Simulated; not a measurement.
**Structure search for B₃Pt**

Level of theory: DFT PBE, scalar-relativistic, plane waves, PAW. All cells share a 420 eV cutoff and Γ-centred k meshes spaced at most about 0.3 Å⁻¹ (about 0.25 or finer for metals, 2π included). No spin polarisation.

Energies over the elements count from the elements' standard structures at the same level, with no fitted energy shifts.

These are static total energies at zero pressure. Only the structures computed here compete, so a lower one can exist. The k mesh leaves some 4 meV/atom of noise in the energy of each metallic cell. These runs have no spin–orbit coupling, which can matter for Pt.

Invented guesses were relaxed alike, and ends that match in structure were merged. ΔE counts from the first row. Coordination counts B atoms around Pt (those within 1.25 times the shortest such distance or 1.15 times the sum of covalent radii, 1.27 where that leaves under three; a plus sign parts nearer from farther groups). The ends were matched against large subsets of the Crystallography Open Database and the Materials Project, so a missing match doesn't prove that a structure is unreported.

```tsv
#	reached from	type and space group	atoms	Å³/atom	coordination	ΔE (meV/atom)	gap on mesh (eV)	in databases
1	close-packed layers stacked ABCB	P-3m1 (No. 164)	4	8.6	Pt 8	0	0.00	no match
2	random cell with space group P3m1	P-6m2 (No. 187)	4	12.5	Pt 6	412	0.00	no match
3	A15 type (Pm-3n)	A15, Pm-3n (No. 223)	8	9.1	Pt 12	795	0.00	no match
4	BiF3 (D0_3) type (Fm-3m)	BiF3 (D0_3), Fm-3m (No. 225)	4	9.2	Pt 8+6	1183	0.00	no match
5	Cu3Au (L1_2) type (Pm-3m)	Cu3Au (L1_2), Pm-3m (No. 221)	4	9.1	Pt 12	1183	0.00	no match
```

The lowest: Space group P-3m1 (No. 164), trigonal, a = 2.913 Å, c = 4.696 Å. B on a site of symmetry 3m is surrounded by 3 B at 1.80 Å, 3 B at 2.12 Å and 3 Pt at 2.40 Å; around B on a site of symmetry -3m lie 6 B at 1.80 Å and 2 Pt at 2.35 Å; around Pt lie 8 B at 2.35–2.40 Å. Its energy over the elements is +0.21 eV/atom. The separate elements lie lower, so it is unstable against them. An observed structure of this formula, if there is one, may be missing.

```
B Pt
1.0
     2.91310    0.00000    0.00000
    -1.45655    2.52282    0.00000
     0.00000    0.00000    4.69638
B Pt
3 1
Direct
  0.66667 0.33333 0.63692
  0.33333 0.66667 0.36308
  0.00000 0.00000 0.50000
  0.00000 0.00000 0.00000
```

The second: Space group P-6m2 (No. 187), hexagonal, a = 4.646 Å, c = 2.670 Å. B is surrounded by 2 B at 1.67 Å and 2 Pt at 2.17 Å; Pt has 6 B at 2.17 Å and 2 Pt at 2.67 Å. Counting B atoms around Pt, the first has Pt 8 and the second has Pt 6. The first holds B–B nets (shortest 1.80 Å); the second holds B–B units of three or more atoms (shortest 1.67 Å). Cells relaxed within their symmetry can be saddle points.

```
B Pt
1.0
     4.64581    0.00000    0.00000
    -2.32290    4.02339    0.00000
     0.00000    0.00000    2.66957
B Pt
3 1
Direct
  0.21330 0.42660 0.00000
  0.21330 0.78670 0.00000
  0.57340 0.78670 0.00000
  0.00000 0.00000 0.50000
```

Some candidate types were left out of the draw beforehand, so a known form may be missing.
